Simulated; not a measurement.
# Aluminium, omega (AlB2-type) under RPBE: from relaxation to bulk modulus, part 2 of 2

What does RPBE give for aluminium in the omega (AlB2-type) structure? We relax it, solve it on a dense k-mesh, then scale the cell to 7 volumes from 88 to 112 % of the relaxed one and try a fit of the equation of state. Spin polarisation is left out. The k-meshes are 8×8×11 for the relaxation; 11×11×15 for the dense run; 9×9×12 for the volumes.

DFT, RPBE, plane waves (420 eV) with PAW, scalar-relativistic. Earlier steps stand in the parts before.

### 5 Equation of state: 92 %

File input.yaml:

```yaml
crystal:
  lattice:
    - [4.4852353217, 0.0, 0.0]
    - [-2.2426176608, 3.8843277305, 0.0]
    - [0.0, 0.0, 2.7768690378]
  atoms:
    - { symbol: Al, position: [1.0, 0.0, 0.0] }
    - { symbol: Al, position: [0.3333333333, 0.6666666667, 0.5] }
    - { symbol: Al, position: [0.6666666667, 0.3333333333, 0.5] }
hamiltonian:
  xc: rpbe
  pseudopotentials:
    kind: paw
    paw:
      Al: "pseudopotentials/Al.paw"
basis:
  ecutwfc: 420
  fft_grid_basis: typed
kpoints:
  mp_grid: { grid: [9, 9, 12], shift: [0, 0, 0] }
magnetization:
  spin_polarized: false
scf:
  occupations: { method: fermi_dirac, width: 0.1 }
  lower_state_search: "off"
output:
  stress: true
```

The program printed (excerpt; [...] marks lines left out):

```text
Warning: RAYON_NUM_THREADS=2 ignored (pool sized by the plan → 2); use --threads N
[...]
Pseudopotentials: kind: paw
Pseudopotential: Al, paw, valence charge 3, recommended cutoff 420 eV (normal), <dir>
Functional definition: RPBE
[...]
Crystal: 3 atoms, lattice volume = 48.379 Å³
Basis set: ecut = 420 eV, 939 PW (Γ)
Bands: 9, of which v1, the nominal top of the filled ones, is band 5 counted from 1 (4 counted from 0)
Symmetry: 24 space group operations
Space group: P6/mmm (ITA 191), of the structure as read, at distance tolerance 3.6e-5 Å
k-points: 84 of 972
[...]
SCF iter   1: F=—  HF=-1620.916139 eV  |F-HF|=—  |Δ(HF+E_count)|=         —  Δρ=2.60e-3  dr2=3.79e-3  ethr=1.77e-3  ⟨swp⟩=5.9  Hψ=6138  notcnv=0
[...]
SCF iter   6: F=-1620.914920 eV  HF=-1620.914920 eV  |F-HF|=1.58e-9  |Δ(HF+E_count)|=   2.68e-8  Δρ=1.72e-6  dr2=2.62e-9  ethr=8.90e-10  ⟨swp⟩=2.1  Hψ=2567  notcnv=0
[...]
SCF converged after 6 iterations
Free energy (F): -1620.914920 eV
[...]
E sigma→0 (E₀):  -1620.890320 eV
Entropy (-TS):   -0.049201 eV (-16.400 meV/atom)
Fermi energy:    8.248009 eV
[...]
--- Stress (GPa, compression-positive) ---
        7.640556      -0.000000       0.000000
       -0.000000       7.640556       0.000000
        0.000000       0.000000       4.828121
  P = ⅓ Tr σ = 6.7031 GPa (67.031 kbar)
```

It took 1 s on 2 threads of Intel Xeon Platinum 8375C at 2.90GHz (Ice Lake), shared host; peak memory 0.35 GiB.

### 6 Equation of state: 96 %

Changes to input.yaml since step 5:

```diff
@@ -2,5 +2,5 @@
   lattice:
-    - [4.4852353217, 0.0, 0.0]
-    - [-2.2426176608, 3.8843277305, 0.0]
-    - [0.0, 0.0, 2.7768690378]
+    - [4.54931877, 0.0, 0.0]
+    - [-2.274659385, 3.9398256247, 0.0]
+    - [0.0, 0.0, 2.8165439558]
   atoms:
@@ -27 +27,5 @@
   stress: true
+  write_density: true
+  write_potential: true
+  elf: true
+  volumetric_format: npy
```

The program printed (excerpt; [...] marks lines left out):

```text
Warning: RAYON_NUM_THREADS=2 ignored (pool sized by the plan → 2); use --threads N
[...]
Pseudopotentials: kind: paw
Pseudopotential: Al, paw, valence charge 3, recommended cutoff 420 eV (normal), <dir>
Functional definition: RPBE
[...]
Crystal: 3 atoms, lattice volume = 50.482 Å³
Basis set: ecut = 420 eV, 975 PW (Γ)
Bands: 9, of which v1, the nominal top of the filled ones, is band 5 counted from 1 (4 counted from 0)
Symmetry: 24 space group operations
Space group: P6/mmm (ITA 191), of the structure as read, at distance tolerance 3.7e-5 Å
k-points: 84 of 972
[...]
SCF iter   1: F=—  HF=-1620.979277 eV  |F-HF|=—  |Δ(HF+E_count)|=         —  Δρ=2.57e-3  dr2=3.84e-3  ethr=1.77e-3  ⟨swp⟩=5.8  Hψ=6053  notcnv=0
[...]
SCF iter   6: F=-1620.978009 eV  HF=-1620.978009 eV  |F-HF|=2.65e-9  |Δ(HF+E_count)|=   4.89e-8  Δρ=2.27e-6  dr2=4.71e-9  ethr=1.11e-9  ⟨swp⟩=7.4  Hψ=4251  notcnv=0
[...]
SCF converged after 6 iterations
Free energy (F): -1620.978009 eV
[...]
E sigma→0 (E₀):  -1620.953941 eV
Entropy (-TS):   -0.048135 eV (-16.045 meV/atom)
Fermi energy:    7.791989 eV
[...]
--- Stress (GPa, compression-positive) ---
        3.826924       0.000000       0.000000
        0.000000       3.826924       0.000000
        0.000000       0.000000       1.533600
  P = ⅓ Tr σ = 3.0625 GPa (30.625 kbar)
--- Band table (eV; the first three rows and the last of 84) ---
  k-point 0: bands = ["-3.1669", "5.7430", "5.7430", "5.8416", "5.8416", "6.7088", "6.8237", "14.1698", "15.0913"]
[...]
```

Wall time 1.6 s (2 threads of Intel Xeon Platinum 8375C at 2.90GHz (Ice Lake), shared host); peak memory 0.37 GiB.

### 7 Equation of state: 100 %

Changes to input.yaml since step 6:

```diff
@@ -2,5 +2,5 @@
   lattice:
-    - [4.54931877, 0.0, 0.0]
-    - [-2.274659385, 3.9398256247, 0.0]
-    - [0.0, 0.0, 2.8165439558]
+    - [4.6116459502, 0.0, 0.0]
+    - [-2.3058229751, 3.9938025462, 0.0]
+    - [0.0, 0.0, 2.8551315447]
   atoms:
@@ -27,5 +27 @@
   stress: true
-  write_density: true
-  write_potential: true
-  elf: true
-  volumetric_format: npy
```

The program printed (excerpt; [...] marks lines left out):

```text
Warning: RAYON_NUM_THREADS=2 ignored (pool sized by the plan → 2); use --threads N
[...]
Pseudopotentials: kind: paw
Pseudopotential: Al, paw, valence charge 3, recommended cutoff 420 eV (normal), <dir>
Functional definition: RPBE
[...]
Crystal: 3 atoms, lattice volume = 52.586 Å³
Basis set: ecut = 420 eV, 1011 PW (Γ)
Bands: 9, of which v1, the nominal top of the filled ones, is band 5 counted from 1 (4 counted from 0)
Symmetry: 24 space group operations
Space group: P6/mmm (ITA 191), of the structure as read, at distance tolerance 3.7e-5 Å
k-points: 84 of 972
[...]
SCF iter   1: F=—  HF=-1620.999442 eV  |F-HF|=—  |Δ(HF+E_count)|=         —  Δρ=2.53e-3  dr2=3.91e-3  ethr=1.77e-3  ⟨swp⟩=5.6  Hψ=5969  notcnv=0
[...]
SCF iter   6: F=-1620.998153 eV  HF=-1620.998153 eV  |F-HF|=5.42e-8  |Δ(HF+E_count)|=   2.18e-7  Δρ=7.76e-6  dr2=7.99e-8  ethr=1.11e-9  ⟨swp⟩=4.0  Hψ=2234  notcnv=0
[...]
SCF converged after 6 iterations
Free energy (F): -1620.998153 eV
[...]
E sigma→0 (E₀):  -1620.974596 eV
Entropy (-TS):   -0.047115 eV (-15.705 meV/atom)
Fermi energy:    7.368757 eV
[...]
--- Stress (GPa, compression-positive) ---
        0.737516       0.000000       0.000000
        0.000000       0.737516       0.000000
        0.000000       0.000000      -1.144028
  P = ⅓ Tr σ = 0.1103 GPa (1.103 kbar)
```

Run time: 1.2 s. Hardware: 2 threads of Intel Xeon Platinum 8375C at 2.90GHz (Ice Lake), shared host; peak memory 0.34 GiB.

### 8 Equation of state: 104 %

Changes to input.yaml since step 7:

```diff
@@ -2,5 +2,5 @@
   lattice:
-    - [4.6116459502, 0.0, 0.0]
-    - [-2.3058229751, 3.9938025462, 0.0]
-    - [0.0, 0.0, 2.8551315447]
+    - [4.6723324616, 0.0, 0.0]
+    - [-2.3361662308, 4.0463586067, 0.0]
+    - [0.0, 0.0, 2.8927033737]
   atoms:
```

The program printed (excerpt; [...] marks lines left out):

```text
Warning: RAYON_NUM_THREADS=2 ignored (pool sized by the plan → 2); use --threads N
[...]
Pseudopotentials: kind: paw
Pseudopotential: Al, paw, valence charge 3, recommended cutoff 420 eV (normal), <dir>
Functional definition: RPBE
[...]
Crystal: 3 atoms, lattice volume = 54.689 Å³
Basis set: ecut = 420 eV, 1095 PW (Γ)
Bands: 9, of which v1, the nominal top of the filled ones, is band 5 counted from 1 (4 counted from 0)
Symmetry: 24 space group operations
Space group: P6/mmm (ITA 191), of the structure as read, at distance tolerance 3.8e-5 Å
k-points: 84 of 972
[...]
SCF iter   1: F=—  HF=-1620.984765 eV  |F-HF|=—  |Δ(HF+E_count)|=         —  Δρ=2.50e-3  dr2=4.02e-3  ethr=1.77e-3  ⟨swp⟩=5.4  Hψ=5890  notcnv=0
[...]
SCF iter   6: F=-1620.983409 eV  HF=-1620.983409 eV  |F-HF|=4.12e-9  |Δ(HF+E_count)|=   9.50e-9  Δρ=2.32e-6  dr2=6.39e-9  ethr=4.65e-10  ⟨swp⟩=2.0  Hψ=2521  notcnv=0
[...]
SCF converged after 6 iterations
Free energy (F): -1620.983409 eV
[...]
E sigma→0 (E₀):  -1620.960197 eV
Entropy (-TS):   -0.046425 eV (-15.475 meV/atom)
Fermi energy:    6.974403 eV
[...]
--- Stress (GPa, compression-positive) ---
       -1.755802       0.000000       0.000000
        0.000000      -1.755802       0.000000
        0.000000       0.000000      -3.305570
  P = ⅓ Tr σ = -2.2724 GPa (-22.724 kbar)
```

Wall time 1.3 s (2 threads of Intel Xeon Platinum 8375C at 2.90GHz (Ice Lake), shared host); peak memory 0.35 GiB.

### 9 Equation of state: 108 %

Changes to input.yaml since step 8:

```diff
@@ -2,5 +2,5 @@
   lattice:
-    - [4.6723324616, 0.0, 0.0]
-    - [-2.3361662308, 4.0463586067, 0.0]
-    - [0.0, 0.0, 2.8927033737]
+    - [4.7314821897, 0.0, 0.0]
+    - [-2.3657410949, 4.0975837738, 0.0]
+    - [0.0, 0.0, 2.9293237597]
   atoms:
@@ -27 +27,5 @@
   stress: true
+  write_density: true
+  write_potential: true
+  elf: true
+  volumetric_format: npy
```

The program printed (excerpt; [...] marks lines left out):

```text
Warning: RAYON_NUM_THREADS=2 ignored (pool sized by the plan → 2); use --threads N
[...]
Pseudopotentials: kind: paw
Pseudopotential: Al, paw, valence charge 3, recommended cutoff 420 eV (normal), <dir>
Functional definition: RPBE
[...]
Crystal: 3 atoms, lattice volume = 56.793 Å³
Basis set: ecut = 420 eV, 1119 PW (Γ)
Bands: 9, of which v1, the nominal top of the filled ones, is band 5 counted from 1 (4 counted from 0)
Symmetry: 24 space group operations
Space group: P6/mmm (ITA 191), of the structure as read, at distance tolerance 3.8e-5 Å
k-points: 84 of 972
[...]
SCF iter   1: F=—  HF=-1620.941898 eV  |F-HF|=—  |Δ(HF+E_count)|=         —  Δρ=2.49e-3  dr2=4.24e-3  ethr=1.77e-3  ⟨swp⟩=5.5  Hψ=5884  notcnv=0
[...]
SCF iter   6: F=-1620.940461 eV  HF=-1620.940461 eV  |F-HF|=4.07e-9  |Δ(HF+E_count)|=   1.80e-8  Δρ=2.41e-6  dr2=6.75e-9  ethr=7.69e-10  ⟨swp⟩=4.9  Hψ=3773  notcnv=0
[...]
SCF converged after 6 iterations
Free energy (F): -1620.940461 eV
[...]
E sigma→0 (E₀):  -1620.917425 eV
Entropy (-TS):   -0.046074 eV (-15.358 meV/atom)
Fermi energy:    6.606689 eV
[...]
--- Stress (GPa, compression-positive) ---
       -3.779203      -0.000000       0.000000
       -0.000000      -3.779203       0.000000
        0.000000       0.000000      -5.048758
  P = ⅓ Tr σ = -4.2024 GPa (-42.024 kbar)
--- Band table (eV; the first three rows and the last of 84) ---
  k-point 0: bands = ["-3.5466", "4.8510", "4.8510", "4.9619", "4.9619", "5.2932", "5.4021", "12.4328", "13.4734"]
[...]
```

Run time: 1.7 s. Hardware: 2 threads of Intel Xeon Platinum 8375C at 2.90GHz (Ice Lake), shared host; peak memory 0.37 GiB.

### 10 Equation of state: 112 %

Changes to input.yaml since step 9:

```diff
@@ -2,5 +2,5 @@
   lattice:
-    - [4.7314821897, 0.0, 0.0]
-    - [-2.3657410949, 4.0975837738, 0.0]
-    - [0.0, 0.0, 2.9293237597]
+    - [4.7891888793, 0.0, 0.0]
+    - [-2.3945944396, 4.147559233, 0.0]
+    - [0.0, 0.0, 2.9650507412]
   atoms:
@@ -27,5 +27 @@
   stress: true
-  write_density: true
-  write_potential: true
-  elf: true
-  volumetric_format: npy
```

The program printed (excerpt; [...] marks lines left out):

```text
Warning: RAYON_NUM_THREADS=2 ignored (pool sized by the plan → 2); use --threads N
[...]
Pseudopotentials: kind: paw
Pseudopotential: Al, paw, valence charge 3, recommended cutoff 420 eV (normal), <dir>
Functional definition: RPBE
[...]
Crystal: 3 atoms, lattice volume = 58.896 Å³
Basis set: ecut = 420 eV, 1137 PW (Γ)
Bands: 9, of which v1, the nominal top of the filled ones, is band 5 counted from 1 (4 counted from 0)
Symmetry: 24 space group operations
Space group: P6/mmm (ITA 191), of the structure as read, at distance tolerance 3.9e-5 Å
k-points: 84 of 972
[...]
SCF iter   1: F=—  HF=-1620.876156 eV  |F-HF|=—  |Δ(HF+E_count)|=         —  Δρ=2.50e-3  dr2=4.55e-3  ethr=1.77e-3  ⟨swp⟩=5.4  Hψ=5877  notcnv=0
[...]
SCF iter   6: F=-1620.874601 eV  HF=-1620.874601 eV  |F-HF|=3.87e-9  |Δ(HF+E_count)|=   3.68e-8  Δρ=2.50e-6  dr2=7.01e-9  ethr=1.11e-9  ⟨swp⟩=4.0  Hψ=2171  notcnv=0
[...]
SCF converged after 6 iterations
Free energy (F): -1620.874601 eV
[...]
E sigma→0 (E₀):  -1620.851471 eV
Entropy (-TS):   -0.046259 eV (-15.420 meV/atom)
Fermi energy:    6.263487 eV
[...]
--- Stress (GPa, compression-positive) ---
       -5.421524       0.000000       0.000000
        0.000000      -5.421524       0.000000
        0.000000       0.000000      -6.448532
  P = ⅓ Tr σ = -5.7639 GPa (-57.639 kbar)
```

Run time: 1.3 s. Hardware: 2 threads of Intel Xeon Platinum 8375C at 2.90GHz (Ice Lake), shared host; peak memory 0.36 GiB.

### 11 The equation of state

All volumes keep the relaxed shape and fractional coordinates.

| V (Å³/atom) | E − E₀ (meV/atom) | P from the stress (GPa) | P from the fit (GPa) |
| --- | --- | --- | --- |
| 15.425 | 67.0 | 11.20 | 11.21 |
| 16.126 | 28.1 | 6.70 | 6.72 |
| 16.827 | 6.9 | 3.06 | 3.09 |
| 17.529 | 0.0 | 0.11 | 0.15 |
| 18.230 | 4.8 | -2.27 | -2.25 |
| 18.931 | 19.1 | -4.20 | -4.20 |
| 19.632 | 41.0 | -5.76 | -5.79 |

Fit (Birch-Murnaghan, third order): V₀ = 17.568 Å³/atom, B₀ = 66 GPa, B₀′ = 4.2, largest residual 0.01 meV/atom.

### 12 What came out

What follows sums up all 2 parts.

```
                      quantity                                   value
space group (spins left aside)                        P6/mmm (No. 191)
             conventional cell  a = 4.612 Å, c = 2.855 Å (c/a = 0.619)
                        volume                          17.529 Å³/atom
             shortest distance                                 2.663 Å
               gap on the mesh            none (levels filled in part)
               relative to fcc                           +114 meV/atom
                   V₀, B₀, B₀′             17.568 Å³/atom, 66 GPa, 4.2
```

What this shows: From the guessed start the volume grew by 5.6 % in 8 steps. Against the reference form of aluminium (fcc, computed apart with the same settings) it stands 114 meV/atom higher. No gap shows: it is a metal or semimetal at this level. The fitted modulus is 66 GPa; letting shape and positions relax at each volume could only lower it. The symmetry was held, so the structure may be unstable against distortions that break it.
